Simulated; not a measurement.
**Relaxation: BIO**

Input:

```yaml
crystal:
  lattice:
    - [3.45952082, -0.00040343, -0.0005416]
    - [-0.00040343, 3.44847703, -0.00433784]
    - [-0.00128895, -0.01032972, 8.23147302]
  atoms:
    - { symbol: B, position: [0.744598, 0.725994, 0.38286] }
    - { symbol: B, position: [0.279699, 0.253559, 0.618547] }
    - { symbol: I, position: [0.246204, 0.264528, 0.17277] }
    - { symbol: I, position: [0.779099, 0.741082, 0.830406] }
    - { symbol: O, position: [0.736401, 0.250677, 0.514874] }
    - { symbol: O, position: [0.227794, 0.775092, 0.487708] }
kpoints:
  mp_grid: { grid: [5, 5, 3], shift: [0.5, 0.0, 0.5] }
magnetization:
  spin_polarized: false
scf:
  occupations: { method: gaussian, width: 0.016 }
  lower_state_search: "off"
hamiltonian:
  pseudopotentials: { kind: paw }
  xc: r2scan
basis:
  ecutwfc: 500
  fft_grid_basis: typed
relax:
  max_steps: 60
  cell: { p_target: 0.0 }
output:
  forces: true
  stress: true
  eigenvalues: true
  bader: false
  populations: true
  elf: true
  write_potential: true
  volumetric_format: npy
  dos:
    e_range: [-12, 8]
    de: 0.05
    projected: { site_lists: { B: [B], I: [I], O: [O] } }
  write_density: true
checkpoint:
  read: saved_state
```

Run with:

```bash
dft run input.yaml --threads 2 --pin off --max-ram 3584MiB --backend cpu --events-out ev --progress --plain --runs-dir out
```

Origin of the cell: a known structure type with other elements, at an estimated volume, so it need not be a known compound.

The saved state is a converged single point of the same cell.

Output (shortened):

```
SCF iter   1: F=-16496.720021 eV  HF=-16496.711787 eV  Δρ=9.18e-4  dr2=3.43e-4  dr2_τ=1.24e-3
SCF iter   2: F=-16496.720264 eV  HF=-16496.720086 eV  Δρ=5.17e-4  dr2=1.82e-4  dr2_τ=3.65e-5
SCF iter   3: F=-16496.720333 eV  HF=-16496.720303 eV  Δρ=2.45e-4  dr2=5.35e-5  dr2_τ=6.58e-6
SCF iter   4: F=-16496.720341 eV  HF=-16496.720347 eV  Δρ=1.06e-4  dr2=1.38e-5  dr2_τ=1.12e-6
SCF iter   5: F=-16496.720345 eV  HF=-16496.720349 eV  Δρ=6.71e-5  dr2=6.46e-6  dr2_τ=5.48e-7
SCF iter   6: F=-16496.720349 eV  HF=-16496.720350 eV  Δρ=1.95e-5  dr2=1.58e-6  dr2_τ=4.43e-8
SCF iter   7: F=-16496.720349 eV  HF=-16496.720350 eV  Δρ=1.05e-5  dr2=4.24e-7  dr2_τ=1.42e-8
SCF iter   8: F=-16496.720350 eV  HF=-16496.720350 eV  Δρ=6.19e-6  dr2=5.02e-8  dr2_τ=4.02e-9
relax step   1: F+E_penalty+E_count = -16496.720350 eV  Δ(F+E_penalty+E_count) = +0.000e0 eV  max|allowed force component| = 4.484e0 eV/Å  Δτ_max = 0.0000 Å  P = -13.642 GPa  Ω = 98.202 Å³  ( […]
relax step   2: F+E_penalty+E_count = -16498.579032 eV  Δ(F+E_penalty+E_count) = -1.859e0 eV  max|allowed force component| = 2.507e0 eV/Å  Δτ_max = 0.1948 Å  P = -10.528 GPa  Ω = 94.629 Å³  e […]
relax step   3: F+E_penalty+E_count = -16500.151714 eV  Δ(F+E_penalty+E_count) = -1.573e0 eV  max|allowed force component| = 1.479e0 eV/Å  Δτ_max = 0.1719 Å  P = -2.068 GPa  Ω = 89.472 Å³  en […]
relax step   4: F+E_penalty+E_count = -16500.887428 eV  Δ(F+E_penalty+E_count) = -7.357e-1 eV  max|allowed force component| = 2.380e0 eV/Å  Δτ_max = 0.1378 Å  P = +9.187 GPa  Ω = 88.123 Å³  e […]
relax step   5: F+E_penalty+E_count = -16501.715568 eV  Δ(F+E_penalty+E_count) = -8.281e-1 eV  max|allowed force component| = 3.398e0 eV/Å  Δτ_max = 0.1606 Å  P = +8.897 GPa  Ω = 93.027 Å³  e […]
relax step   6: F+E_penalty+E_count = -16502.770405 eV  Δ(F+E_penalty+E_count) = -1.055e0 eV  max|allowed force component| = 1.241e0 eV/Å  Δτ_max = 0.1946 Å  P = +6.833 GPa  Ω = 98.812 Å³  en […]
relax step   7: F+E_penalty+E_count = -16503.620177 eV  Δ(F+E_penalty+E_count) = -8.498e-1 eV  max|allowed force component| = 1.384e0 eV/Å  Δτ_max = 0.1946 Å  P = +3.758 GPa  Ω = 103.215 Å³ […]
relax step   8: F+E_penalty+E_count = -16504.303951 eV  Δ(F+E_penalty+E_count) = -6.838e-1 eV  max|allowed force component| = 1.512e0 eV/Å  Δτ_max = 0.1951 Å  P = +1.494 GPa  Ω = 105.697 Å³ […]
relax step   9: F+E_penalty+E_count = -16504.855638 eV  Δ(F+E_penalty+E_count) = -5.517e-1 eV  max|allowed force component| = 1.528e0 eV/Å  Δτ_max = 0.1951 Å  P = +1.860 GPa  Ω = 107.445 Å³ […]
relax step  10: F+E_penalty+E_count = -16505.512030 eV  Δ(F+E_penalty+E_count) = -6.564e-1 eV  max|allowed force component| = 1.696e0 eV/Å  Δτ_max = 0.2000 Å  P = +1.308 GPa  Ω = 109.183 Å³ […]
relax step  11: F+E_penalty+E_count = -16506.228639 eV  Δ(F+E_penalty+E_count) = -7.166e-1 eV  max|allowed force component| = 1.823e0 eV/Å  Δτ_max = 0.1257 Å  P = +1.517 GPa  Ω = 112.124 Å³ […]
relax step  12: F+E_penalty+E_count = -16507.131864 eV  Δ(F+E_penalty+E_count) = -9.032e-1 eV  max|allowed force component| = 2.034e0 eV/Å  Δτ_max = 0.1052 Å  P = +3.230 GPa  Ω = 115.372 Å³ […]
[… 35 lines left out …]
relax step  48: F+E_penalty+E_count = -16509.550438 eV  Δ(F+E_penalty+E_count) = -1.389e-3 eV  max|allowed force component| = 7.049e-2 eV/Å  Δτ_max = 0.0533 Å  P = -0.235 GPa  Ω = 157.117 Å³ […]
relax step  49: F+E_penalty+E_count = -16509.551664 eV  Δ(F+E_penalty+E_count) = -1.226e-3 eV  max|allowed force component| = 3.587e-2 eV/Å  Δτ_max = 0.0310 Å  P = +0.032 GPa  Ω = 157.443 Å³ […]
relax step  50: F+E_penalty+E_count = -16509.552411 eV  Δ(F+E_penalty+E_count) = -7.472e-4 eV  max|allowed force component| = 5.583e-3 eV/Å  Δτ_max = 0.0193 Å  P = -0.004 GPa  Ω = 157.018 Å³ […]
relax step  51: F+E_penalty+E_count = -16509.552923 eV  Δ(F+E_penalty+E_count) = -5.118e-4 eV  max|allowed force component| = 3.380e-2 eV/Å  Δτ_max = 0.0268 Å  P = -0.027 GPa  Ω = 156.363 Å³ […]
relax step  52: F+E_penalty+E_count = -16509.552938 eV  Δ(F+E_penalty+E_count) = -1.516e-5 eV  max|allowed force component| = 2.301e-2 eV/Å  Δτ_max = 0.0027 Å  P = -0.016 GPa  Ω = 156.481 Å³ […]
relax step  53: F+E_penalty+E_count = -16509.553077 eV  Δ(F+E_penalty+E_count) = -1.391e-4 eV  max|allowed force component| = 3.230e-3 eV/Å  Δτ_max = 0.0041 Å  P = -0.004 GPa  Ω = 156.440 Å³ […]
relax step  54: F+E_penalty+E_count = -16509.553108 eV  Δ(F+E_penalty+E_count) = -3.086e-5 eV  max|allowed force component| = 3.306e-3 eV/Å  Δτ_max = 0.0062 Å  P = +0.006 GPa  Ω = 156.387 Å³ […]
relax step  55: F+E_penalty+E_count = -16509.558083 eV  Δ(F+E_penalty+E_count) = -4.974e-3 eV  max|allowed force component| = 3.167e-3 eV/Å  Δτ_max = 0.0000 Å  P = +0.033 GPa  Ω = 156.387 Å³  stress off target by 9.49e-2 GPa […]
relax step  56: F+E_penalty+E_count = -16509.558280 eV  Δ(F+E_penalty+E_count) = -1.974e-4 eV  max|allowed force component| = 4.602e-2 eV/Å  Δτ_max = 0.0146 Å  P = +0.076 GPa  Ω = 157.363 Å³ […]
relax step  57: F+E_penalty+E_count = -16509.557997 eV  Δ(F+E_penalty+E_count) = +2.827e-4 eV  max|allowed force component| = 8.160e-2 eV/Å  Δτ_max = 0.0171 Å  P = +0.038 GPa  Ω = 158.572 Å³ […]
relax step  58: F+E_penalty+E_count = -16509.558611 eV  Δ(F+E_penalty+E_count) = -3.312e-4 eV  max|allowed force component| = 4.193e-3 eV/Å  Δτ_max = 0.0037 Å  P = +0.005 GPa  Ω = 157.840 Å³ […]
relax step  59: F+E_penalty+E_count = -16509.558878 eV  Δ(F+E_penalty+E_count) = -2.669e-4 eV  max|allowed force component| = 4.240e-3 eV/Å  Δτ_max = 0.0000 Å  P = +0.003 GPa  Ω = 157.840 Å³  stress off target by 2.89e-2 GPa […]
SCF 59 converged in 6 iterations: F = -16509.558878 eV  dr2 = 2.20e-11
basis re-selected at this cell: Δ(F+E_penalty+E_count) = -2.669e-4 eV, ΔP = -0.002 GPa vs the last step (what re-selecting the basis moved, of the pressure what is left beyond the Pulay corre […]
SCF converged after 6 iterations
Free energy (F): -16509.558878 eV
Harris-Foulkes:  -16509.558878 eV  (|F-HF|=3.64e-11)
Internal energy: -16509.558878 eV  (E = F + TS)
E sigma→0 (E₀):  -16509.558878 eV
Fermi energy:    3.408646 eV
--- Per-component energies (eV) ---
  E_band       = -1029.521765
  E_kinetic    = 824.610029
  E_local      = -6109.587152  (includes V_loc(G=0)·N_el)
  E_nonlocal   = -61.778387
  E_hartree    = 2894.260846
  E_xc         = -446.279162
  E_vxc        = -567.701386  (∫ρ·V_xc dr)
  E_paw        = -10160.437542  (= ΣΔE_a)
  E_vpaw       = -938.675790  (= ΣTr[D̂ρ^β])
  E_aug_tail   = 0.002047  (compensation charges beyond the density's cutoff)
  E_vtau       = 35.087124  (kinetic-family band-sum trace: ∫τ·v_τ [+ j·A + Jᵃ·Aᵃ] dr)
  E_ewald      = -3450.394897
  E_core_change = 0.045340  (= ΣΔE_core)
  E_smearing   = -0.000000  (= −TS)
  Σ components = -16509.558878   (vs F -16509.558878, Δ=0.00e0)
--- Forces (eV/Å), atoms counted from 1 ---
  atom   1  B     -0.003958    -0.001361     0.004238
  atom   2  B     -0.001795    -0.003963    -0.004189
  atom   3  I     -0.001188    -0.000289    -0.000236
  atom   4  I      0.000741    -0.000428     0.000210
  atom   5  O      0.003713     0.003267    -0.002173
  atom   6  O      0.002495     0.002779     0.002141
  max |Σ_I F_I| component: 9.45e-6 eV/Å
--- Stress (GPa, compression-positive) ---
        0.007762      -0.019386       0.000658
       -0.019386       0.010956       0.002918
        0.000659       0.002917      -0.009659
  P = ⅓ Tr σ = 0.0030 GPa (0.030 kbar)
--- Relaxed structure (55 steps of the walk, 51 accepted, 4 SCFs on fresh bases) ---
  F+E_penalty+E_count = -16509.558878 eV   max|allowed force component| = 4.240e-3 eV/Å   (the final SCF, on the basis selected at the relaxed cell)
  cell:  # Å, volume = 157.8396 Å³
    - [4.690662, -1.558135, -0.221005]
    - [-1.552848, 4.695652, 0.221246]
    - [-0.521620, 0.524739, 8.087537]
  atoms:
    - { symbol: B, position: [1.008245, 0.443330, 0.437561] }
    - { symbol: B, position: [0.443646, 0.007582, 0.564829] }
    - { symbol: I, position: [0.241697, 0.470044, 0.223351] }
    - { symbol: I, position: [0.469607, 1.240362, 0.779033] }
    - { symbol: O, position: [0.704569, 0.145666, 0.467152] }
    - { symbol: O, position: [0.146032, 0.703949, 0.535240] }
--- Löwdin populations: 6 sites ---
  site symbol       q [e]
     0      B      2.5428
     1      B      2.5427
     2      I     16.9479
     3      I     16.9478
     4      O      6.3721
     5      O      6.3721
  spilling = 0.005283 (of n_electrons = 52.000000)
```

The starting structure.

Space group P1 (No. 1); the run's cell has a = 3.460 Å, b = 3.448 Å, c = 8.231 Å, α = 90.14°, β = 90.02°, γ = 90.01°. Shortest distances: B–O 1.80 Å, O–O 2.37 Å, B–I 2.91 Å, B–B 3.00 Å, I–O 3.10 Å, I–I 3.45 Å.

The relaxed structure.

Space group C2 (No. 5); the run's cell has a = 4.948 Å, b = 4.951 Å, c = 8.121 Å, α = 82.77°, β = 97.22°, γ = 126.73°. Shortest distances: B–O 1.35 Å, B–I 2.15 Å, O–O 2.36 Å, B–B 2.55 Å, I–O 3.00 Å.

- Free energy lowered by: 2139.8 meV/atom
- Volume change: 60.73 %
- Final pressure: 0.00 GPa
- Relaxation steps listed: 59

Caveats: no dispersion correction, so spacings can come out too large where layers or molecules are weakly bound; no spin-orbit coupling, though heavy elements are present.

Time: 9.8 min on 2 threads of Intel(R) Xeon(R) 6975P-C (Granite Rapids), with other jobs on the host, peak memory 0.92 GiB, from a saved density.
